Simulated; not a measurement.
Level of theory: DFT PBE, scalar-relativistic, plane waves, PAW. All cells share a 420 eV cutoff and Γ-centred k meshes spaced at most about 0.3 Å⁻¹ (about 0.25 or finer for metals, 2π included). No spin polarisation.

Each guess is relaxed in cell and atoms at zero pressure, on a coarse mesh first where it starts far from rest and then on a converged one. The steps can't lower the symmetry of the start, but it can rise. Energies are static (0 K, no zero-point motion).

Two unrelaxed guesses for BeS4:

A.

```
CELL_PARAMETERS angstrom
3.12246 -3.09437 0.00000
3.12246 3.09437 0.00000
-2.99365 0.00000 5.42809
ATOMIC_POSITIONS crystal
Be 0.00000 0.00000 0.00000
S 0.40511 0.40511 0.76928
S 0.59489 0.59489 0.23072
S 0.23220 0.76780 0.50000
S 0.76780 0.23220 0.50000
```

B.

```
CELL_PARAMETERS angstrom
-2.96120 2.96120 2.96120
2.96120 -2.96120 2.96120
2.96120 2.96120 -2.96120
ATOMIC_POSITIONS crystal
Be 0.00000 0.00000 0.00000
S 0.00000 0.00000 0.50000
S 0.00000 0.50000 0.00000
S 0.50000 0.00000 0.00000
S 0.50000 0.50000 0.50000
```

Question: Where do they end, and which end is lower?

Answer: A ends lower, by 0.35 eV/atom. A: C2/m at 21.0 Å³/atom → C2/m at 21.9 Å³/atom; B: Im-3m at 20.8 Å³/atom → Im-3m at 16.7 Å³/atom. Counting S atoms around Be (those within 1.25 times the shortest such distance or 1.15 times the sum of covalent radii, 1.27 where that leaves under three; the shortest distance is added where it exceeds 1.18 times the sum of covalent radii), the end of A has Be 2 and the end of B has Be 8 from 2.4 Å. The end of A holds S–S pairs (shortest 1.91 Å); in the end of B the shortest S–S distance is 2.75 Å. End of A. Conventional cell: a = 7.388 Å, b = 4.905 Å, c = 6.292 Å, β = 106.5°. Be has 2 S at 1.91 Å; S on a site of symmetry m has 1 Be at 1.91 Å; S on a site of symmetry 2 is surrounded by 1 S at 1.91 Å. End of B. Conventional cell: a = 5.506 Å. Be is surrounded by 8 S at 2.38 Å; around S lie 2 Be at 2.38 Å and 6 S at 2.75 Å.

Ends held by symmetry can be saddle points. Neither end is the lowest form computed: that has space group Cmmm (No. 65) and lies 32 meV/atom below the better end. Even the lowest of the cells shown lies +0.22 eV/atom against the elements. No dispersion correction is applied, so the spacing and binding between layers, chains or molecules are poorly described (C2/m), and this can change margins and order among such cells. Some types were kept out of the candidates beforehand, so the set may lack a known form.
